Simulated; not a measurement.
SnS:

```
CELL_PARAMETERS angstrom
2.28523 -2.75952 0.00000
2.28523 2.75952 0.00000
0.00000 0.00000 3.61376
ATOMIC_POSITIONS crystal
Sn 0.00000 0.00000 0.00000
S 0.50000 0.50000 0.50000
```

The cell was built by a generator and needn't be a form met in nature.

```yaml
Program: an electronic-structure code
Task: relaxation of cell and atoms
Functional: HSEsol
Potentials_or_basis: built-in PAW
Cutoff: "420 eV (not typed: the program's choice for these potentials)"
k_mesh: 4 × 4 × 4
Occupations: fermi-dirac, width 0.05 eV
Spin: no spin polarisation
```

At the start: volume 22.79 Å³/atom.

Task: Where does the relaxation end?

Result: It ends after 6 steps and the volume is 21.67 Å³/atom (-4.9 %); space group Cmmm (No. 65, to 0.05 Å).

The path:
```tsv
step	energy change (eV)	largest force (eV/Å)	volume (Å³)
1	0.0000	0.0000	45.58
2	-0.0204	0.0000	41.87
3	-0.0307	0.0000	43.34
4	-0.0309	0.0000	43.27
5	-0.0310	0.0000	43.33
6	-0.0306	0.0000	43.33
```

Final structure:
```cif
data_structure
_symmetry_space_group_name_H-M 'P 1'
_symmetry_Int_Tables_number 1
_cell_length_a 3.5299
_cell_length_b 3.5299
_cell_length_c 3.5551
_cell_angle_alpha 90.000
_cell_angle_beta 90.000
_cell_angle_gamma 101.972
_cell_volume 43.33
loop_
_atom_site_label
_atom_site_type_symbol
_atom_site_fract_x
_atom_site_fract_y
_atom_site_fract_z
_atom_site_occupancy
Sn1 Sn 0.00000 0.00000 0.00000 1
S1 S 0.50000 0.50000 0.50000 1
```

Caveat: the k mesh is coarse (spacing up to 0.45 Å⁻¹), so the values aren't converged, least of all with exact exchange; the plane-wave basis is chosen anew once the cell has moved, so the energies of steps on either side of that aren't comparable; the PAW data sets come from PBE, with cores solved anew for the run's functional, which leaves a small shift of forces and pressure.

Run time: the HSEsol cell relaxation behind this (2 atoms in its input) took 46 s of wall time on one NVIDIA H100 GPU, with 2 threads of AMD EPYC 7R13 (Zen 3). The host was shared, so the time is rough. The program was a development build.
